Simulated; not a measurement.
Wurtzite YN (it has left that coordination) (r2SCAN geometry), in the program:

```
Y N
1.0
     4.01885    0.00000    0.00000
    -2.00942    3.48042    0.00000
     0.00000    0.00000    4.90432
Y N
2 2
Direct
  0.33333 0.66667 0.93758
  0.66667 0.33333 0.43758
  0.33333 0.66667 0.43742
  0.66667 0.33333 0.93742
```

G0W0@PBE with 258 empty bands, a screening cutoff of 140 eV and a 6×6×4 mesh (PAW, contour deformation) gives 1.372 eV over the mesh points, from a PBE gap of 0.724 eV; it sums over 274 bands with 249 plane waves in the screening and a wave cutoff of 420 eV. G0W0 values are finite-basis, finite-mesh values. Spin-unpolarised throughout. Whether this structure exists isn't addressed.

(1) Estimate the gap with starting point HSE06.

(2) Estimate the gap with starting point LDA.

(3) Estimate the gap with empty bands 111, screening cutoff 80 eV.

Results:

(1) 1.850 eV (+0.478 eV), from a Kohn-Sham gap of 1.689 eV.

(2) 1.416 eV (+0.044 eV), from a Kohn-Sham gap of 0.621 eV.

(3) 1.181 eV (-0.191 eV), from a Kohn-Sham gap of 0.724 eV.

Run times: 4 timed runs behind this (inputs of 4 atoms) took 86 s to 12 min of wall time each, on 2 threads of Arm Neoverse V1. Launch command: `dft run input.yaml --threads 2 --pin off --max-ram 3686MiB --backend cpu --events-out ev --progress --plain --runs-dir out`. The hosts were shared, and the program was a development build.
